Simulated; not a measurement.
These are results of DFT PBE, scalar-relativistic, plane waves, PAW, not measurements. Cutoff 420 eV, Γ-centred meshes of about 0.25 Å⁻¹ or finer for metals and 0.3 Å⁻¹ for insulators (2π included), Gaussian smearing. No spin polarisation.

Relaxed structures of TeAu₂S₃, with energies over the first row. Coordination counts S atoms around Au and Te (those within 1.25 times the shortest such distance or 1.15 times the sum of covalent radii; a plus sign parts nearer from farther groups; a slash parts the counts of unlike sites).

```tsv
#	form	sites	V (Å³/atom)	coordination	ΔE (meV/atom)
1	Pm	Te 1b; S 1b, 1a, 1a; Au 1b, 1a	24.6	Te 1, Au 2+2/4	0
2	Immm	Te 2d; S 2a, 4i; Au 4j	20.0	Te 6, Au 6	121
3	P-3m1	Te 1a; S 2d, 1b; Au 2d	20.0	Te 6, Au 6	136
4	Pmmm	Te 1h; S 1e, 1b, 1g; Au 1a, 1f	24.4	Te 2, Au 4	257
```

A further structure, relaxed alike:

Space group P-1 (No. 2). a = 5.255 Å, b = 5.621 Å, c = 5.781 Å, α = 84.39°, β = 79.38°, γ = 65.50°
```json
{"atom": "Te", "site": "1e", "symmetry": "-1", "x": "0.5000", "y": "0.5000", "z": "0.0000"}
{"atom": "S", "site": "2i", "symmetry": "1", "x": "0.2390", "y": "0.7568", "z": "0.6374"}
{"atom": "S", "site": "1a", "symmetry": "-1", "x": "0.0000", "y": "0.0000", "z": "0.0000"}
{"atom": "Au", "site": "1f", "symmetry": "-1", "x": "0.5000", "y": "0.0000", "z": "0.5000"}
{"atom": "Au", "site": "1d", "symmetry": "-1", "x": "0.5000", "y": "0.0000", "z": "0.0000"}
```

Question: Where does it fall in the ranking, and at what energy?

Answer: It falls between rows 3 and 4, 157 meV/atom above row 1, with space group P-1 (No. 2) and 25.4 Å³/atom. Counting S atoms around Au and Te, this cell has Te 2+2, Au 2 and row 1 has Te 1, Au 2+2/4. Te is surrounded by 2 S at 2.68 Å, 2 Au at 2.81 Å and 2 S at 2.95 Å; around S on a site of symmetry 1 lie 1 Au at 2.31 Å, 1 S at 2.45 Å and 1 Te at 2.68 Å; S on a site of symmetry -1 is surrounded by 2 S at 2.45 Å, 2 Au at 2.63 Å and 2 Te at 2.95 Å; around Au on its first site lie 2 S at 2.31 Å and 2 Au at 2.89 Å; 1 more site not described.

Even the lowest cell shown lies +0.07 eV/atom against the elements' standard structures at this level. The k mesh leaves some 4 meV/atom of noise in the energy of each metallic cell. Spin–orbit coupling, which can matter for Au and Te, is left out. Trial moments fell under 0.15 μB along the way in Pm, Immm, P-3m1, P-1 and Pmmm; another start might hold them. Row 1 has imaginary phonons (to 56i cm⁻¹ on its k mesh, which matters in a metal), so it may be a saddle point. Other cells relaxed within their symmetry can be saddle points. Some types were kept out of the candidates beforehand, so the set may lack a known form.

Wall-clock times, where recorded: PBE single point (10 runs, 6 atoms), 15 to 93 s each on one thread; PBE cell relaxation (5 runs, 6 atoms), 2.3 to 10 min each on one thread; PBE phonon run, 22 min on 3 threads. They ran on Arm Neoverse V1. Launch command of the longest: `dft run input.yaml --threads 3 --pin off --max-ram 7680MiB --backend cpu --events-out ev --progress --plain --runs-dir out`. The times give a sense of scale, and aren't a controlled comparison. The hosts were shared, so the times are rough. The program was a development build.
